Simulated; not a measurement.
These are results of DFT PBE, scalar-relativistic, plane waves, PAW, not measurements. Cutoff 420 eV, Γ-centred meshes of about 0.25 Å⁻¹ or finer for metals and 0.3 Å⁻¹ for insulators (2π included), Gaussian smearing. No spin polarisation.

These relaxed cells of Al₂GaN₃ both derive from the wurtzite structure, more or less distorted, and differ in how Al and Ga are arranged on its sites.

Cell 1.

Space group Cmc2_1 (No. 36). a = 9.473 Å, b = 5.466 Å, c = 5.103 Å, α = 90.00°, β = 90.00°, γ = 90.00°
```tsv
atom	site	symmetry	x	y	z
Al	8b	1	0.6679	0.8343	0.0003
Ga	4a	m..	0.0000	0.8309	0.0008
N	8b	1	0.8287	0.6620	0.8750
N	4a	m..	0.0000	0.1755	0.8886
```

Cell 2.

Space group P6_3mc (No. 186). a = 3.158 Å, b = 3.158 Å, c = 15.307 Å, α = 90.00°, β = 90.00°, γ = 120.00°
| atom | site | symmetry | x | y | z |
| --- | --- | --- | --- | --- | --- |
| Al | 2b | 3m. | 0.6667 | 0.3333 | 0.1684 |
| Al | 2b | 3m. | 0.6667 | 0.3333 | 0.8318 |
| Ga | 2b | 3m. | 0.3333 | 0.6667 | 0.0007 |
| N | 2b | 3m. | 0.3333 | 0.6667 | 0.1304 |
| N | 2b | 3m. | 0.3333 | 0.6667 | 0.7932 |
| N | 2b | 3m. | 0.6667 | 0.3333 | 0.9565 |

Question: Which of the two orders is favoured, and by what margin per atom?

Answer: Cell 1 (Cmc2_1) is lower; cell 2 (P6_3mc) lies 5 meV/atom higher. Cell 1, 11.0 Å³/atom, gap 3.23 eV on its mesh: Al is surrounded by 4 N at 1.90–1.91 Å; Ga has 4 N at 1.97–1.98 Å; N on a site of symmetry 1 is surrounded by 3 Al at 1.90–1.91 Å and 1 Ga at 1.97 Å; N on a site of symmetry m has 2 Al at 1.90 Å and 2 Ga at 1.97–1.98 Å. Cell 2, 11.0 Å³/atom, gap 3.02 eV on its mesh: Al on its first site is surrounded by 4 N at 1.91 Å; around Al on its second site lie 4 N at 1.91–1.92 Å; Ga is surrounded by 4 N at 1.94–1.99 Å; N on its first site has 3 Al at 1.91 Å and 1 Ga at 1.99 Å; 2 more sites not described.

Kohn–Sham gaps at this level usually fall short of measured ones. Cells relaxed within their symmetry can be saddle points. Other orderings may lie lower.

Run times: of two of the runs behind this (PBE cell relaxation; inputs of 12 atoms), the shorter took 2.9 min of wall time and the longer 4 min, on one thread of Arm Neoverse N1. Launch command: `dft run input.yaml --threads 1 --pin off --max-ram 2560MiB --backend cpu --events-out ev --progress --plain --runs-dir out`. The hosts were shared with other jobs. The program was a development build.
